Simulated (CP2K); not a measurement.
CuO:

```
Cu O
1.0
     2.55255    0.00000    0.00000
     0.00000    2.55255    0.00000
     0.00000    0.00000    2.55255
Cu O
1 1
Direct
  0.00000 0.00000 0.00000
  0.50000 0.50000 0.50000
```

Measurements of this composition are mostly on another form, of space group No. 15.

Base run:

```yaml
Program: CP2K 2026.2
Functional: r2SCAN
Dispersion: D3(BJ)
Potentials_or_basis: POTENTIAL_UZH Cu GTH-SCAN-q11, O GTH-SCAN-q6; TZVP-MOLOPT-SCAN-GTH basis
Density_cutoff: 11565 eV
k_mesh: 10 × 10 × 10
Occupations: fermi-dirac, width 0.05 eV
Spin: no spin polarisation
```

Its results: band gap on the k mesh none (metal or under the smearing width); pressure 12.0 GPa.

Task: The run is repeated on the same cell with these changes: dispersion from D3(BJ) to rVV10. What comes out?

Result: Band gap on the k mesh none (metal or under the smearing width); pressure 13.3 GPa.

Caveats: the basis of atomic orbitals isn't converged, which shifts pressures, moduli and gaps; an odd number of electrons without spin polarisation forces a metal; a magnetic or distorted state may lie lower; the run has no spin polarisation; semilocal functionals often make such compounds metallic where correlation or magnetic order opens a gap, which also shifts bond lengths; pairwise dispersion overbinds metals, which lowers pressure and volume.

Run times: two timed runs behind this (inputs of 2 atoms) needed 2.9 min of wall time each, on 2 threads of Arm Neoverse V1. Among them: r2SCAN+D3(BJ) single point, 2.9 min. Launch command: `OMP_NUM_THREADS=2 cp2k.psmp -i cuo_scf.inp -o cuo_scf.out`. The hosts were shared with other jobs.
